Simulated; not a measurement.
# A sheet of CrBrCl under strain

A free-standing layer, 3 atoms in a cell of 3.547 × 3.547 Å at 120° (1H type), 3.20 Å between its outer nuclei, built from a prototype, its stability not tested in these runs. The program: PBE+D3(BJ), PAW, 420 eV, 15×15×1 mesh. It is strained by x per cent equally along both axes, atoms relaxed; y is the tensile stress along x per length. The small cell can't ripple, as a free sheet would under compression.

```tsv
x (%)	y (N/m)	vacuum level over E_F (eV)
-4.0	-3.03	5.02
-2.0	?	?
0.0	0.00	5.25
2.0	1.22	5.39
4.0	2.27	5.53
7.0	3.55	5.74
```

Q: Fit y = c1 x + c2 x² to the other rows, give the stiffness, and predict the missing row.

A: Least squares on the rows shown. y = 0.6641 x − 0.02269 x². The stiffness C11 + C12 is 100 c1 = 66 N/m, and the parabola would peak at x = 15 %, far outside the rows, so that is no strength. At x = -2.0 the fit asked for gives -1.42 N/m. The run gave -1.40 N/m, so the fit is 0.02 N/m too low, within twice the rms miss on the fitted rows (0.02 N/m).

In the withheld run the vacuum level lies 5.13 eV over E_F. The cell holds one magnetic atom, so it can only be ferromagnetic; an antiferromagnetic order may lie lower. In 1 of the 6 runs an atom lies near a switch of its D3 coefficient C6 between reference coordination numbers, so the dispersion energy changes steeply there and can bend the curve.

Wall time of the runs with 3 atoms in the input, where recorded: PBE+D3(BJ) cell relaxation, 19 s; PBE+D3(BJ) relaxation (5 runs), 33 to 41 s each. They ran on 2 threads (processor not recorded). Launch command: `dft run input.yaml --threads 2 --pin off --max-ram 6144MiB --backend cpu --events-out ev --progress --plain --runs-dir out`. Each time covers all that its run computed. The program was a development build.
